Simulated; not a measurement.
Is this structure of AlTlN2 stable?

Atoms and cell were relaxed at zero pressure (23.6 % in volume from the start). The relaxed cell:

```
CELL_PARAMETERS angstrom
2.94726 5.10480 0.00000
-2.94726 5.10480 0.00000
-2.94726 1.70160 4.80744
ATOMIC_POSITIONS crystal
N 0.50000 0.50000 0.00000
N 0.00000 0.50000 0.00000
N 0.50000 0.00000 0.00000
N 0.50000 0.00000 0.50000
Tl 0.12505 0.74989 0.37516
Tl 0.87495 0.25011 0.62484
Al 0.37491 0.25018 0.12473
Al 0.62509 0.74982 0.87527
```

Space group Fd-3m (No. 227); conventional cell a = 8.333 Å, b = 8.333 Å, c = 8.333 Å, α = 90.00°, β = 90.00°, γ = 90.00°.

All energies were calculated with an electronic-structure code (r2SCAN; 500 eV; 5×5×5 Γ-centred mesh; fermi-dirac occupations of width 0.100 eV). Spin: none; no U, no spin-orbit coupling.

Q: Where does it lie against the elements?

A: 0.374 eV an atom at 0 K against the elements' lowest computed crystals and the free molecules of gases, with no empirical correction.

Q: Is it stable against splitting into other phases?

A: Among the phases that we computed and relaxed alike, the lowest mixture with other formulas is 25 % N₂ + 25 % Tl + 50 % AlN (shares of atoms). The cell lies 1190 meV an atom above it, so it would gain by splitting into them.

The start was: a known structure type with other elements put in, at an estimated volume. An invented cell need not be a known compound.

Caveats: differences under 20 meV an atom lie within the error of meshes and cutoff; the relaxation keeps the start's symmetry, so a distorted cell may lie lower; a metal without spin among anions, where moments or a distortion may lower the energy; the k mesh is coarse if the cell is a metal; no spin-orbit coupling, which can move compounds of heavy elements by tens of meV.

Run time: the run behind this (8 atoms in its input) took 2.8 min (wall time) on 2 threads of Arm Neoverse V1. Launch command: `dft run input.yaml --threads 2 --pin off --max-ram 3584MiB --backend cpu --events-out ev --progress --plain --runs-dir out`. The host was shared with other jobs. The program was a development build.
